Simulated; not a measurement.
# NiPt3: from a guess to a relaxed structure

Aim: relax a trial structure of NiPt3 and see where it ends.

Method: DFT PBE, scalar-relativistic, plane waves, PAW.

2 further runs of the same task are left out: 1 that didn't finish, 1 set aside as unsound or not needed. Runs told in other sessions of the task aren't counted.

## (1) The system as given

The structure is hexagonal, space group P-6m2 (No. 187). Conventional cell: a = 2.746 Å, b = 2.746 Å, c = 9.033 Å, α = 90.00°, β = 90.00°, γ = 120.00°. Around Ni (site symmetry -6m2) lie 6 Pt at 2.63 Å and 6 Ni at 2.75 Å. Pt (site symmetry -6m2) has 12 Pt at 2.75 to 2.89 Å in its first shell of neighbours. Pt (site symmetry 3m) is surrounded by 3 Ni at 2.63 Å and 9 Pt at 2.75 to 2.89 Å.

As a file:

```cif
data_structure
_symmetry_space_group_name_H-M 'P-6m2'
_symmetry_Int_Tables_number 187
_cell_length_a 2.7455
_cell_length_b 2.7455
_cell_length_c 9.0330
_cell_angle_alpha 90.000
_cell_angle_beta 90.000
_cell_angle_gamma 120.000
_cell_volume 58.97
loop_
_atom_site_label
_atom_site_type_symbol
_atom_site_symmetry_multiplicity
_atom_site_Wyckoff_symbol
_atom_site_fract_x
_atom_site_fract_y
_atom_site_fract_z
_atom_site_occupancy
Ni1 Ni 1 b 0.00000 0.00000 0.50000 1
Pt1 Pt 1 a 0.00000 0.00000 0.00000 1
Pt2 Pt 2 h 0.33333 0.66667 0.26808 1
```

The start is the relaxed end of an invented cell (made as: elements ordered on the sites of the Pr type, Ni/Pt on Pr (P-6m2, No. 187)), taken up again for a closer look.

## (2) The guess as it stands, on a coarse mesh

File input.yaml:

```yaml
crystal:
  lattice:
    - [2.7455408, 0.0, 0.0]
    - [-1.3727704, 2.3777081, 0.0]
    - [0.0, 0.0, 9.0330362]
  atoms:
    - { symbol: Ni, position: [0.0, 0.0, 0.5], spin: 1.01 }
    - { symbol: Pt, position: [0.0, 0.0, 0.0], spin: 0.25 }
    - { symbol: Pt, position: [0.3333333, 0.6666667, 0.268081], spin: 0.25 }
    - { symbol: Pt, position: [0.3333333, 0.6666667, 0.731919], spin: 0.25 }
basis:
  ecutwfc: 420
kpoints:
  mp_grid: { grid: [6, 6, 2] }
hamiltonian:
  xc: pbe
scf:
  occupations: { method: gaussian, width: 0.1 }
  lower_state_search: "off"
output:
  forces: true
  stress: true
  eigenvalues: true
  populations: true
magnetization:
  spin_polarized: true
```

Command:

```bash
> dft run input.yaml --threads 4 --pin off --max-ram 8192MiB --backend cpu --events-out ev --progress --plain --runs-dir out
```

Log, shortened:

```text
[...]
SCF converged after 25 iterations
Magnetization: 1.6127 μB (36.8064 up, 35.1936 down)
Absolute magnetization: 1.7189 μB (∫|ρ↑−ρ↓|, with the PAW one-centre terms)
Spin contamination: 0.0273 ħ² per cell (⟨S²⟩ above its minimum at these occupations)
Per-site moments (μB) at R_I (Å): [(0.944660450276515, 1.0836593962246295), (0.19954819973357232, 1.1325355847806082), (0.2496673213206464, 1.0836593962246297), (0.2496673213206461, 1.0836593962246295)]
Free energy (F): -43408.864727 eV
[...]
E sigma→0 (E₀):  -43408.850475 eV
Entropy (-TS):   -0.028502 eV (-7.126 meV/atom)
Fermi energy:    20.974118 eV
[...]
--- Forces (eV/Å), atoms counted from 1 ---
  atom   1  Ni     0.00000000     0.00000000     0.00000000
  atom   2  Pt     0.00000000     0.00000000     0.00000000
  atom   3  Pt     0.00000000    -0.00000000    -0.07195804
  atom   4  Pt     0.00000000    -0.00000000     0.07195804
[...]
--- Stress (GPa, compression-positive) ---
       -0.291857      -0.000000       0.000000
        0.000000      -0.291857       0.000000
        0.000000       0.000000      -1.435080
  P = ⅓ Tr σ = -0.6729 GPa (-6.729 kbar)
--- Band table (eV; the first three rows and the last of 28) ---
[...]
--- Löwdin populations: 4 sites ---
  site symbol       q [e]    m [muB]
     0     Ni     17.5845     0.9108
     1     Pt     17.9028     0.1974
     2     Pt     17.9342     0.2761
     3     Pt     17.9342     0.2761
  spilling = 0.008949 (of n_electrons = 72.000000)
```

Wall time 4.2 s (4 threads of Arm Neoverse V1, shared host); peak memory 0.38 GiB.

Site by site:

```tsv
atom	moment in the atom's sphere (μB)	Löwdin electrons
Ni1	0.94	17.58
Pt2	0.20	17.90
Pt3	0.25	17.93
Pt4	0.25	17.93
```

The Löwdin counts miss 0.64 of the 72 electrons, which the atomic orbitals do not span, so they are no charges.

From the probe: pressure -0.7 GPa, largest force 0.07 eV/Å, gap on this mesh none (metal). The relaxation goes to the converged mesh at once.

## (3) Relaxation on the finer mesh

File input.yaml:

```yaml
crystal:
  lattice:
    - [2.7455408, 0.0, 0.0]
    - [-1.3727704, 2.3777081, 0.0]
    - [0.0, 0.0, 9.0330362]
  atoms:
    - { symbol: Ni, position: [0.0, 0.0, 0.5], spin: 1.04 }
    - { symbol: Pt, position: [0.0, 0.0, 0.0], spin: 0.22 }
    - { symbol: Pt, position: [0.3333333, 0.6666667, 0.268081], spin: 0.27 }
    - { symbol: Pt, position: [0.3333333, 0.6666667, 0.731919], spin: 0.27 }
basis:
  ecutwfc: 420
kpoints:
  mp_grid: { grid: [18, 18, 6] }
hamiltonian:
  xc: pbe
scf:
  occupations: { method: gaussian, width: 0.1 }
output:
  forces: true
  stress: true
  eigenvalues: true
  populations: true
  write_density: true
  write_potential: true
  elf: true
  volumetric_format: npy
magnetization:
  spin_polarized: true
relax:
  adjacent_minimum: "off"
  f_tol: 0.01
  max_steps: 80
  cell: { stress_tol: 0.05 }
```

Command:

```bash
> dft run input.yaml --threads 4 --pin off --max-ram 8192MiB --backend cpu --events-out ev --progress --plain --runs-dir out
```

Log, shortened:

```text
Warning: RAYON_NUM_THREADS=4 ignored (pool sized by the plan → 4); use --threads N
[...]
Pseudopotentials: kind: paw
Pseudopotential: Ni, paw, valence charge 18, recommended cutoff 420 eV (normal), Ni.paw
Pseudopotential: Pt, paw, valence charge 18, recommended cutoff 420 eV (normal), Pt.paw
Functional definition: PBE
[...]
Crystal: 4 atoms, lattice volume = 58.969 Å³
Basis set: ecut = 420 eV, 1165 PW (Γ), exchange–correlation on 40×40×128 points (8 copies of the dense FFT grid, shifted against one another)
Bands: 45, of which v1, the nominal top of the filled ones, is band 36 counted from 1 (35 counted from 0)
Symmetry: 12 space group operations
Space group: P-6m2 (ITA 187), of the structure as read, at distance tolerance 3.9e-5 Å
Magnetic group: BNS 187.209 (UNI 1439), of the structure as read, at distance tolerance 3.9e-5 Å
k-points: 148 of 1944 (time reversal used)
[...]
  P = ⅓ Tr σ = -0.0086 GPa (-0.086 kbar)
--- Band table (eV; the first three rows and the last of 296) ---
[...]
--- Relaxed structure (1 steps of the walk, 1 accepted, 1 SCFs on fresh bases) ---
  F+E_penalty+E_count = -43408.71422327 eV   max|allowed force component| = 4.662e-4 eV/Å   (the final SCF, on the basis selected at the relaxed cell)
  cell:  # Å, volume = 58.9685 Å³
    - [2.7455408115893536, 0.0, 0.0]
    - [-1.3727704057946768, 2.3777080899633254, 0.0]
    - [0.0, 0.0, 9.0330362]
  atoms:
    - { symbol: Ni, position: [9.251858648833718e-17, 3.700743194835692e-17, 0.5] }
    - { symbol: Pt, position: [9.251858648833718e-17, 3.700743194835692e-17, 0.0] }
    - { symbol: Pt, position: [0.3333333333333334, 0.6666666666666667, 0.268081] }
    - { symbol: Pt, position: [0.3333333333333334, 0.6666666666666667, 0.7319189999999999] }
--- Löwdin populations: 4 sites ---
  site symbol       q [e]    m [muB]
     0     Ni     17.5979     0.8915
     1     Pt     17.9025     0.1719
     2     Pt     17.9255     0.2768
     3     Pt     17.9255     0.2768
  spilling = 0.009009 (of n_electrons = 72.000000)
```

It took 65 s on 4 threads of Arm Neoverse V1, shared host; peak memory 0.84 GiB.

Step by step:

| step | energy from step 1 (eV/cell) | largest force component (eV/Å) | pressure (GPa) | volume (Å³) |
| --- | --- | --- | --- | --- |
| 1 | 0.0000 | 0.0005 | -0.01 | 58.97 |
| 2 | 0.0000 | 0.0005 | -0.01 | 58.97 |

Step 1 is the start. Step 2 repeats the geometry before it on a plane-wave basis chosen anew for that cell, so its energy need not be comparable with the rows above.

|  | before | after | change |
| --- | --- | --- | --- |
| a (Å) | 2.746 | 2.746 | 0.0 % |
| b (Å) | 2.746 | 2.746 | 0.0 % |
| c (Å) | 9.033 | 9.033 | 0.0 % |
| volume (Å³/atom) | 14.74 | 14.74 | 0.0 % |
| shortest distance (Å) | 2.627 | 2.627 | 0.0 % |
| space group (0.01 Å) | P-6m2 | P-6m2 | same |

Forces and stress were held to the start's 12 operations: a distortion of lower symmetry was not tested.

By site:

```tsv
atom	moment in the atom's sphere (μB)	Löwdin electrons
Ni1	0.92	17.60
Pt2	0.17	17.90
Pt3	0.26	17.93
Pt4	0.26	17.93
```

The Löwdin counts miss 0.65 of the 72 electrons, which the atomic orbitals do not span, so they are no charges.

Density in a lattice plane of the grid's cell (edges 2.75 and 9.03 Å, at 0.000 of the third edge), which holds Ni and Pt.

Ten even steps from ' ' (0.20 e/Å³) to '@' (60.69 e/Å³):
```
..              
                
                
                
                
                
                
                
::              
@@--          --
::              
                
                
                
                
                
                
                
..              
....          ..
```
Columns run along the first of these edges and rows up along the second, over one cell in 8 and 20 even steps from the bottom left corner. Atoms in the plane (fractional): Ni at (0.00, 0.50), Pt at (0.00, 0.00).

ELF in the same plane.

Values, 12 rows by 6 columns:
```
0.48 0.42 0.26 0.22 0.26 0.42
0.22 0.23 0.23 0.23 0.23 0.23
0.25 0.25 0.35 0.45 0.35 0.25
0.25 0.27 0.30 0.34 0.30 0.27
0.24 0.17 0.20 0.26 0.20 0.17
0.73 0.41 0.19 0.21 0.19 0.41
0.24 0.17 0.20 0.26 0.20 0.17
0.25 0.27 0.30 0.34 0.30 0.27
0.25 0.25 0.35 0.45 0.35 0.25
0.22 0.23 0.23 0.23 0.23 0.23
0.48 0.42 0.26 0.22 0.26 0.42
0.66 0.65 0.37 0.30 0.37 0.65
```
Columns run along the first of these edges and rows up along the second, over one cell in 6 and 12 even steps from the bottom left corner. Atoms in the plane (fractional): Ni at (0.00, 0.50), Pt at (0.00, 0.00).

Both are smooth fields of the valence electrons: close to the nuclei they are not physical.

Spin density (up less down) in a lattice plane of the grid's cell (edges 2.75 and 9.03 Å, at 0.000 of the third edge), which holds Ni and Pt.

Ten even steps from '0' (-0.01 e/Å³) to '9' (3.79 e/Å³):
```
00000000
00000000
00000000
00000000
00000000
00000000
00000000
00000000
10000000
93000003
10000000
00000000
00000000
00000000
00000000
00000000
00000000
00000000
00000000
00000000
```
Columns run along the first of these edges and rows up along the second, over one cell in 8 and 20 even steps from the bottom left corner. Atoms in the plane (fractional): Ni at (0.00, 0.50), Pt at (0.00, 0.00).

## (4) What came out

| quantity | value |
| --- | --- |
| symmetry at the end (tolerance 0.05 Å) | space group P-6m2 (No. 187) |
| conventional cell | a = 2.746 Å, b = 2.746 Å, c = 9.033 Å, α = 90.00°, β = 90.00°, γ = 120.00° |
| volume | 14.74 Å³/atom |
| energy over the elements | +0.02 eV/atom |
| gap on the mesh | none (metal) |
| total moment | 1.57 μB/cell |

What this shows: The space group P-6m2 (No. 187) is kept, at nearly the size of the first guess. The formation energy of this structure is too near zero to say whether it is bound against the elements. No finished test with a distortion of lower symmetry is shown, so the end may be a saddle point. The runs treat Pt without spin-orbit coupling. Other magnetic orders were not searched.
